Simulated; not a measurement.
B3SbN2 (ordering on zincblende): the band gap by level of theory

All numbers come from a plane-wave code. The cell comes from a prototype generator: it can be a known phase or a hypothetical one. No magnetic order is allowed.

Structure: B3SbN2, ordered on the zincblende lattice (I-4m2) with 6 atoms a cell, at its r2SCAN minimum. Space group I-4m2 (No. 119), tetragonal; conventional cell a = 2.644 Å, c = 16.884 Å, 9.84 Å³ an atom. N has 4 B at 1.57–1.60 Å; B has 4 N at 1.60 Å; B has 2 N at 1.57 Å; Sb has 4 Sb at 2.64 Å.

Gaps on the r2SCAN cell, each the least over its mesh and the special points:
```tsv
level	k mesh	gap (eV)	kind	edges	least direct gap (eV)
PBE	14×14×14	none (overlap 3.90)	–	–	–
PBE+SOC	14×14×14	none (overlap 3.89)	–	–	–
r2SCAN	14×14×14	none (overlap 4.02)	–	–	–
```
All runs use a smearing of 0.02 eV.
Wave cutoffs: 420 eV, 500 eV (r2SCAN).
Points off the special ones are mesh points or PBE's searched band edges, reused at the other levels.

With r2SCAN the bands overlap by 4.02 eV (counted from 1, band 17 peaks at Γ–X (0.14 of the way from Γ) and band 18 bottoms out at Γ–X (0.90 of the way from Γ)): no gap. With PBE+SOC the bands overlap by 3.89 eV (counted from 1, band 34 peaks at Γ–X (0.14 of the way from Γ) and band 35 bottoms out at Γ–X (0.90 of the way from Γ)): no gap.

No level opens a gap, but no hybrid is among them, and semilocal functionals can close a real gap.

Only the levels marked +SOC include spin-orbit coupling.

Where bands overlap the cell is a metal at that level, and these k meshes limit energies, forces and stress.

Run times: 5 timed runs behind this (inputs of 6 atoms) needed 11 s to 1.7 min of wall time each (median 47 s), on 4 threads of Arm Neoverse V2. Among them: PBE band structure, 11 s; r2SCAN single point, 18 s; r2SCAN relaxation, 47 s; PBE relaxation, 1.7 min. The times give a sense of scale, and aren't a controlled comparison. The hosts were shared, and the program was a development build.
